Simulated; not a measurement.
**BeS: start and end of a relaxation**

Recipe of this trial structure of BeS: 4-connected net, two elements alternating (Pbam, No. 55). Its size is a rough estimate.

start.cif

```cif
data_structure
_symmetry_space_group_name_H-M 'Pbam'
_symmetry_Int_Tables_number 55
_cell_length_a 5.3223
_cell_length_b 10.9689
_cell_length_c 3.1447
_cell_angle_alpha 90.000
_cell_angle_beta 90.000
_cell_angle_gamma 90.000
_cell_volume 183.59
loop_
_atom_site_label
_atom_site_type_symbol
_atom_site_symmetry_multiplicity
_atom_site_Wyckoff_symbol
_atom_site_fract_x
_atom_site_fract_y
_atom_site_fract_z
_atom_site_occupancy
Be1 Be 4 g 0.81480 0.66659 0.00000 1
Be2 Be 4 h 0.81555 0.91082 0.50000 1
S1 S 4 g 0.68520 0.83341 0.00000 1
S2 S 4 h 0.68445 0.58918 0.50000 1
```

Theory: DFT PBE, scalar-relativistic, plane waves, PAW. Cutoff 420 eV, Gaussian smearing, Γ-centred meshes. Cell and atoms relax first on a coarse mesh and then on a converged one. In between, the cell is made exact in the group found at 0.06 Å. The steps can't lower the symmetry of their start. No spin polarisation.

end.cif

```cif
data_structure
_symmetry_space_group_name_H-M 'Pbam'
_symmetry_Int_Tables_number 55
_cell_length_a 5.7313
_cell_length_b 11.9573
_cell_length_c 3.4536
_cell_angle_alpha 90.000
_cell_angle_beta 90.000
_cell_angle_gamma 90.000
_cell_volume 236.68
loop_
_atom_site_label
_atom_site_type_symbol
_atom_site_symmetry_multiplicity
_atom_site_Wyckoff_symbol
_atom_site_fract_x
_atom_site_fract_y
_atom_site_fract_z
_atom_site_occupancy
Be1 Be 4 g 0.83689 0.66691 0.00000 1
Be2 Be 4 h 0.83891 0.91154 0.50000 1
S1 S 4 g 0.70824 0.83337 0.00000 1
S2 S 4 h 0.71010 0.58776 0.50000 1
```

The symmetry stays Pbam (No. 55). The volume per atom grows by 28.9 %, from 11.5 to 14.8 Å³. The shortest distance goes from 1.92 Å (Be–S) to 2.10 Å (Be–S). The energy falls by about 0.34 eV/atom (the start's value is from the coarse mesh).

```yaml
Volume_per_atom: 14.79 Å³
Density: 2.31 g/cm³
Formation_energy: −1.036 eV/atom
Gap_on_the_4×2×8_mesh_of_the_16-atom_cell: 3.72 eV
```

Energies over the elements count from the elements' standard structures at the same level, with no fitted energy shifts. Whether it is stable depends on the other phases of the system, which aren't compared here.

The last run used Gaussian smearing of 0.02 eV. The reference form of S is held partly by dispersion forces, which this level lacks. A later test with randomly moved atoms came back to the same energy, though modes that don't fit the test's cell weren't probed. In all, the 3 runs took 97 s on 1 thread of Intel(R) Xeon(R) 6975P-C (Granite Rapids), with other jobs on the host.
